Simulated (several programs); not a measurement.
## What each method gives for PBi (buckled honeycomb monolayer)

PBi as a buckled honeycomb monolayer, relaxed with r2SCAN in the unnamed code, was computed with several methods. In-plane lattice: a = 3.852 Å, b = 3.852 Å, γ = 120.0°; thickness between the outer nuclei 1.46 Å. Around P lie 3 Bi at 2.66 Å; around Bi lie 3 P at 2.66 Å. The cell comes from a prototype generator: it can be a known phase or a hypothetical one. Spin polarisation is off.

```yaml
crystal:
  lattice:
    - [3.85227, 0.00000, 0.00000]
    - [-1.92613, 3.33616, 0.00000]
    - [0.00000, 0.00000, 26.58566]
  atoms:
    - { symbol: P, position: [0.33333, 0.66667, 0.31843] }
    - { symbol: Bi, position: [0.66667, 0.33333, 0.37340] }
```
The sheet repeats along a and b alone.

Gaps and times are for a single point on this cell. Times are rough, from shared hosts (AMD EPYC 7R13 Processor; Arm Neoverse N1; NVIDIA H100 80GB HBM3), and each method has its own mesh and cell size. PM6 (MOPAC), PM7 (MOPAC), GFN1-xTB (tblite), GFN2-xTB (tblite) treat a cluster of cells at its zone centre, which samples few k points: where these miss a band edge, the gap comes out too large for that reason alone. Gaps from k meshes are read at a limited set of points (mesh, symmetry points, PBE's band edges), so each method's own least gap may be somewhat smaller. xTB and the PM methods were fitted mostly to molecules, and can miss a solid's gap by electronvolts. Minimal bases can be far off for gaps. Times of the plane-wave ladder aren't listed, since it ran on unlike processors and cards. d marks a direct gap, i an indirect one (no mark: not told apart), a dash a value that wasn't computed or didn't pass its checks.

| method | kind | gap (eV) | atoms computed | processor time |
| --- | --- | --- | --- | --- |
| PM6 (MOPAC) | semi-empirical | 5.22 | cluster | – |
| GFN1-xTB (tblite) | tight binding | 3.11 | cluster | – |
| GFN2-xTB (tblite) | tight binding | 2.72 | cluster | – |
| PM7 (MOPAC) | semi-empirical | 3.69 | cluster | – |
| light PBE (260 eV and a coarse mesh) | light plane-wave | 1.50 d | 2 | 5.8 s |
| PBE/single zeta (GPAW) | small basis | 1.25 i | 2 | – |
| PBE+SOC | semilocal | 1.21 i | 2 | – |
| LDA | semilocal | 1.40 d | 2 | – |
| LC-ωPBE | hybrid | 6.18 i | 2 | – |
| HSE06 | hybrid | 2.13 i | 2 | – |
| PBE0 | hybrid | 2.77 i | 2 | – |
| PBE | semilocal | 1.51 d | 2 | – |
| r2SCAN0 | hybrid | 2.92 i | 2 | – |
| r2SCAN | semilocal | 1.85 i | 2 | – |
| HSE06+SOC | hybrid | 1.69 i | 2 | – |

Against HSE06 (2.13 eV) and with closed or daggered gaps left aside, the nearest gap at the points sampled is that of r2SCAN (-0.28 eV) and the farthest that of LC-ωPBE (+4.05 eV). HSE06 is only a yardstick of convenience, and nearness to it can be luck.

Only the rows marked +SOC include spin-orbit coupling.
